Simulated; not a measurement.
Trial structures of SiSe4: starts and ends

Method: DFT PBE, scalar-relativistic, plane waves, PAW. All cells share a 420 eV cutoff and Γ-centred k meshes spaced at most about 0.3 Å⁻¹ (about 0.25 or finer for metals, 2π included). No spin polarisation in the final relaxations.

Each guess was relaxed in cell and atoms at zero pressure, within the symmetry of its start. All energies are static (0 K, no zero-point motion). Coordination counts Se atoms around Si (those within 1.25 times the shortest such distance or 1.15 times the sum of covalent radii, 1.27 where that leaves under three; the shortest distance is added where it exceeds 1.18 times the sum of covalent radii).

```
guess    made from  start group  V start (Å³/atom)  end group  V end (Å³/atom)  coordination at the end  gap on mesh (eV)  E over the lowest end (meV/atom)
    1  random cell       P4/mmm               30.6     P4/mmm             24.4         Si 16 from 3.9 Å                 0                               396
    2   OsCl4 type         Cmmm               23.2       Cmmm             21.8                     Si 6                 0                                 1
    3  random cell       P4/mmm               30.5     P4/mmm             35.3                     Si 2                 0                               127
    4   YbAu4 type         I4/m               22.4       I4/m             26.7                     Si 4                 0                                58
    5    Co4N type        Pm-3m               25.1      Pm-3m             22.4                     Si 6                 0                               313
    6    GeF4 type        I-43m               32.2      I-43m             25.3                     Si 4                 0                                 0
    7   MnGa4 type        Im-3m               25.1          ?                ?                        ?                 ?                                 ?
```

Guess 7 as it starts:

```cif
data_structure
_symmetry_space_group_name_H-M 'Im-3m'
_symmetry_Int_Tables_number 229
_cell_length_a 6.3061
_cell_length_b 6.3061
_cell_length_c 6.3061
_cell_angle_alpha 90.000
_cell_angle_beta 90.000
_cell_angle_gamma 90.000
_cell_volume 250.77
loop_
_atom_site_label
_atom_site_type_symbol
_atom_site_symmetry_multiplicity
_atom_site_Wyckoff_symbol
_atom_site_fract_x
_atom_site_fract_y
_atom_site_fract_z
_atom_site_occupancy
Si1 Si 2 a 0.00000 0.00000 0.00000 1
Se1 Se 8 c 0.25000 0.25000 0.75000 1
```

Task: Fill in the missing row: what does this guess relax into, and where does it rank?

Result: It ends in space group Im-3m (No. 229), with a = 6.129 Å, 23.0 Å³/atom and no gap. It lies 207 meV/atom over the lowest end, above guess 3 and below guess 5. Counting Se atoms around Si, this end has Si 8 and the lowest (guess 6) has Si 4.

```yaml
crystal:
  lattice:
    - [-3.06473, 3.06473, 3.06473]
    - [3.06473, -3.06473, 3.06473]
    - [3.06473, 3.06473, -3.06473]
  atoms:
    - { symbol: Si, position: [0.00000, 0.00000, 0.00000] }
    - { symbol: Se, position: [0.00000, 0.00000, 0.50000] }
    - { symbol: Se, position: [0.00000, 0.50000, 0.00000] }
    - { symbol: Se, position: [0.50000, 0.00000, 0.00000] }
    - { symbol: Se, position: [0.50000, 0.50000, 0.50000] }
```

Energies over the elements count from the elements' standard structures at the same level, with no fitted energy shifts.

Task: Is the lowest end bound against the elements?

Result: No: its formation energy is +0.22 eV/atom. The separate elements lie lower, so it is unstable against them.

The k mesh leaves some 4 meV/atom of noise in the energy of each metallic cell. No dispersion correction is applied, so the spacing and binding between layers, chains or molecules are poorly described (I-43m, Cmmm, P4/mmm at 35.3 Å³/atom), and this can change margins and order among such cells. A magnetic state wasn't ruled out in cells without spin, among them I-43m, Cmmm, Im-3m, Pm-3m. The reference form of Se is held partly by dispersion forces, which this level lacks. Cells relaxed within their symmetry can be saddle points. A lower structure may well exist outside this small set. Some candidate types were left out of the draw beforehand, so a known form may be missing.

Cost: 7 of the runs behind this (PBE cell relaxation; inputs of 5 atoms) needed 38 s to 4.5 min of wall time each (median 65 s), on one thread of Intel Xeon at 2.7 GHz. Launch command: `dft run input.yaml --threads 1 --pin off --max-ram 2560MiB --backend cpu --events-out ev --progress --plain --runs-dir out`. The hosts were shared, and the program was a development build.
